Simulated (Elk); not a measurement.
## Pb (bcc type) with the speed of light scaled

```
Pb
1.0
    -1.99812    1.99812    1.99812
     1.99812   -1.99812    1.99812
     1.99812    1.99812   -1.99812
Pb
1
Direct
  0.00000 0.00000 0.00000
```

This is a prototype cell at a chosen volume, and whether it is the ground state is a separate question.

All numbers are PBE results (scalar-relativistic) from Elk 11.2.3 (with local patches), with a Γ-centred 14×14×14 k mesh, Fermi–Dirac smearing of 0.082 eV, R·Kmax = 7.5, lmax = 8, sphere radii Pb 2.60 bohr, no spin polarisation. Methods: all-electron APW+lo with Dirac cores.

Spin–orbit coupling is left out of the bands (the Dirac cores keep it), which matters for the heavy atoms. Elk's basis wasn't converged run by run.

The speed of light is multiplied by the factor in the first column at a fixed cell: 100 is the non-relativistic limit, and factors under 1 make relativity stronger than in nature. Core levels are depths below the Fermi level (valence top where gapped); d and s states are counted within 12 eV under the Fermi level.

```tsv
c/c0	N(EF), interpolated DOS (states/eV/atom)	Pb 5s (eV)	Pb 5p splitting (eV)	filled s in the sphere (e)	sphere electrons − Z, Pb
0.9	0.62	149.3	29.99	1.45	-2.085
1	0.63	139.5	22.34	1.37	-2.155
1.15	0.64	130.7	15.60	1.28	?
2	0.65	116.1	4.45	1.11	-2.376
100	0.64	110.1	0.00	1.03	-2.445
```

Question: Give the missing entry: row "1.15", column "sphere electrons − Z, Pb".

Answer: -2.229.

Timing: 5 timed runs behind this needed 31 to 32 s of wall time each (median 32 s), on one thread of Arm Neoverse N1. Launch command: `OMP_NUM_THREADS=1 elk`. The hosts were shared, so the times are rough.
